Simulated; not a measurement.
## ZnSe (wurtzite): gap against strain (uniaxial along z, other directions held)

ZnSe (wurtzite), relaxed with r2SCAN in a plane-wave code, then strained (uniaxial along z, other directions held; changes of length per length, axes as in the cell below) with the atoms relaxed again within the symmetry that is left. It is hexagonal, P6_3mc (No. 186); conventional cell a = 4.000 Å, c = 6.569 Å, 22.75 Å³ an atom. Around Zn lie 4 Se at 2.45–2.46 Å; around Se lie 4 Zn at 2.45–2.46 Å. Spin-unpolarised throughout; all numbers are computed.

```yaml
crystal:
  lattice:
    - [3.99978, 0.00000, 0.00000]
    - [-1.99989, 3.46391, 0.00000]
    - [0.00000, 0.00000, 6.56950]
  atoms:
    - { symbol: Zn, position: [0.33333, 0.66667, 0.00047] }
    - { symbol: Zn, position: [0.66667, 0.33333, 0.50047] }
    - { symbol: Se, position: [0.33333, 0.66667, 0.37453] }
    - { symbol: Se, position: [0.66667, 0.33333, 0.87453] }
```

Gaps are the least over each mesh (PBE 12×12×4, r2SCAN 12×12×4, HSE06 6×6×4 when unstrained) and the special points, which keep their unstrained names; stress is the change from the unstrained cell, compression positive.

```csv
strain (%),"gap, PBE (eV)","gap, r2SCAN (eV)","gap, HSE06 (eV)","edges, HSE06","stress along the strain, r2SCAN (GPa)","energy rise, r2SCAN (meV/atom)"
-5.0,1.490,2.092,2.633,Γ,+6.92,24.1
-2.0,1.452,2.047,2.591,Γ,+2.66,3.8
0.0,1.333,1.920,2.461,Γ,0.00,0.0
+4.88,1.002,1.556,2.083,Γ,-5.50,19.8
```

Question: Estimate the row for a strain of -0.97 %.

Answer:
```csv
strain (%),"gap, PBE (eV)","gap, r2SCAN (eV)","gap, HSE06 (eV)","edges, HSE06","stress along the strain, r2SCAN (GPa)","energy rise, r2SCAN (meV/atom)"
-0.97,1.399,1.990,2.533,Γ,+1.26,0.9
```

Between zero and the nearest strains the slope of the HSE06 gap against strain is -0.075 eV per percent for negative and -0.077 for positive strain.

Spin-orbit coupling is left out.

The meshes of the hybrids are coarse, so their gaps aren't converged to the digits shown.

Wall times with 4 atoms in the input: PBE single point (5 runs), 5.2 to 8.2 s each; r2SCAN single point (5 runs), 11 to 19 s each; HSE06 single point (5 runs), 1.8 to 3.7 min each. They ran on 2 to 4 threads of various Arm Neoverse and Intel Xeon processors (where recorded). Launch command of the longest: `dft run input.yaml --threads 2 --pin off --max-ram 2211MiB --backend cpu --events-out ev --progress --plain --runs-dir out`. This isn't a like-for-like benchmark. Some hosts were shared with other jobs. The program was a development build.
